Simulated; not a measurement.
## Notes on BaZnPF

```
Ba Zn P F
1.0
     4.14174    0.00410    0.00669
     0.00410    4.12211   -0.00415
     0.01523   -0.00945    9.28879
Ba Zn P F
2 2 2 2
Direct
  0.24930 0.24686 0.33293
  0.74116 0.73352 0.67408
  0.24282 0.74976 0.99825
  0.77889 0.23283 0.00114
  0.72654 0.73702 0.15094
  0.24705 0.26182 0.85547
  0.23888 0.77165 0.49978
  0.73719 0.25564 0.48539
```

The numbers come from plane-wave PAW DFT: PBE, no spin polarisation, 420 eV, 4×5×2 (shifted by 0, 0.5, 0 steps) k points, fermi-dirac occupations (width 0.1 eV). Nothing was relaxed.

Problem. Which atom feels the largest force, and which way?

Solution. The largest is on P6: 0.90 eV/Å, components (0.37, -0.30, -0.76). It makes 144° with the line to a nearest neighbour, Zn4 at 2.36 Å, pointing away from it.

Problem. Is it stable against the elements?

Solution. -1.87 eV an atom against the elements' usual phases (free molecules for gases, crystals otherwise, with no correction for O₂ or N₂), so it is bound against them; other compounds may still compete. Relaxing would lower it.

Problem. What is the band gap?

Solution. The gap on the k mesh is 0.82 eV; the mesh may miss the band edges, so the true gap of this level can be smaller.

Problem. Which element gives electrons and which takes them?

Solution. Bader charges in e: Ba +1.51, Zn +0.53, P -1.22 to -1.19, F -0.83. In the mean Ba gives up most and P takes most.

Problem. What does the stress say?

Solution. The pressure is 3.5 GPa (compression positive), so with the atoms held at these fractions the cell would first expand; the forces are large, so a full relaxation may end otherwise. The principal stresses 2.8, 3.6, 4.1 GPa differ, so its shape would change too.

Origin: a strained cell with displaced atoms, so it need not be a known compound. Caveats: an odd or shifted mesh can miss the band edges, so this level's true gap may be smaller.

The run behind this (8 atoms in its input) took 38 s (wall time) on 2 threads (processor not recorded). The program was a development build.
